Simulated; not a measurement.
# Equation of state of rhenium, fcc

Theory: DFT, r2SCAN, plane waves (500 eV) with PAW, scalar-relativistic. (PAW data from PBE, frozen cores regenerated.)

The cell is scaled uniformly from the relaxed one, with fractional coordinates and shape fixed. Energies are extrapolated to zero smearing, pressures are those at the given smearing. Magnetic state: spin not included.

```json
{"V (Å³/atom)": "12.983", "E − E₀ (meV/atom)": "320.1", "P (GPa)": "65.42"}
{"V (Å³/atom)": "13.573", "E − E₀ (meV/atom)": "130.1", "P (GPa)": "38.69"}
{"V (Å³/atom)": "14.163", "E − E₀ (meV/atom)": "29.1", "P (GPa)": "17.11"}
{"V (Å³/atom)": "14.754", "E − E₀ (meV/atom)": "-0.1", "P (GPa)": "-0.23"}
{"V (Å³/atom)": "15.344", "E − E₀ (meV/atom)": "28.2", "P (GPa)": "-14.14"}
{"V (Å³/atom)": "15.934", "E − E₀ (meV/atom)": "102.5", "P (GPa)": "-25.27"}
{"V (Å³/atom)": "16.524", "E − E₀ (meV/atom)": "213.5", "P (GPa)": "-34.16"}
```

(1) Fit a third-order Birch-Murnaghan equation.

## Answers

(1) V₀ = 14.74 Å³/atom, B₀ = 390 GPa, B₀′ = 4.5.

Time and hardware: 7 timed runs behind this (r2SCAN equation of state) needed 4 to 8.9 s of wall time each (median 5.9 s), on one thread of Intel Xeon Platinum 8259CL (Skylake/Cascade Lake). The hosts were shared, and the program was a development build.
